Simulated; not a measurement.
A trial cell of AlB2Sb3, before relaxation:

```cif
data_structure
_symmetry_space_group_name_H-M 'P3m1'
_symmetry_Int_Tables_number 156
_cell_length_a 3.8530
_cell_length_b 3.8530
_cell_length_c 9.4380
_cell_angle_alpha 90.000
_cell_angle_beta 90.000
_cell_angle_gamma 120.000
_cell_volume 121.34
loop_
_atom_site_label
_atom_site_type_symbol
_atom_site_symmetry_multiplicity
_atom_site_Wyckoff_symbol
_atom_site_fract_x
_atom_site_fract_y
_atom_site_fract_z
_atom_site_occupancy
Al1 Al 1 b 0.33333 0.66667 0.41667 1
B1 B 1 a 0.00000 0.00000 0.75000 1
B2 B 1 c 0.66667 0.33333 0.08333 1
Sb1 Sb 1 a 0.00000 0.00000 0.00000 1
Sb2 Sb 1 b 0.33333 0.66667 0.66667 1
Sb3 Sb 1 c 0.66667 0.33333 0.33333 1
```

These are results of DFT PBE, scalar-relativistic, plane waves, PAW, not measurements. Cutoff 420 eV, Gaussian smearing, Γ-centred meshes. Cell and atoms relax first on a coarse mesh and then on a finer one. In between, the cell is made exact in the group found at 0.06 Å. In metals the finer mesh still leaves noise of several meV/atom or more. The steps can't lower the symmetry of their start. No spin polarisation.

A guess keeps its type if space group and coordination stay and the shape of the cell changes little (axis ratios within about 15 %, angles within 6°); the volume may change.

**Question.** Does this structure survive the relaxation?

**Answer.** It keeps its type. The symmetry stays P3m1 (No. 156). The volume per atom grows by 8.7 %, from 20.2 to 22.0 Å³. The shortest distance goes from 2.36 Å (Al–Sb and B–Sb) to 2.29 Å (B–Sb). The ratio c/a of the conventional cell changes by a factor of 1.03. Counting neighbours within 15 % of an atom's shortest distance, the start has Al 4, B 4, Sb 4 and the end Al 4, B 4, Sb 4.

The last run used a 12×12×4 mesh (in the run's order of axes) for its 6-atom cell and Gaussian smearing of 0.10 eV. Spin–orbit coupling, which can matter for Sb, is left out. A structure relaxed within its symmetry needn't be a true minimum. Another cell of AlB2Sb3 relaxed alike, in I-4m2, lies 25 meV/atom lower, so this cell isn't the stable form at this level.

Wall times with 6 atoms in the input, where recorded: PBE single point, 3.2 s; PBE cell relaxation (3 runs), 28 s to 3.6 min each. They ran on one thread of Intel Xeon Platinum 8488C (Sapphire Rapids). Launch command: `dft run input.yaml --threads 1 --pin off --max-ram 2560MiB --backend cpu --events-out ev --progress --plain --runs-dir out`. Each time covers all that its run computed. The hosts were shared, and the program was a development build.
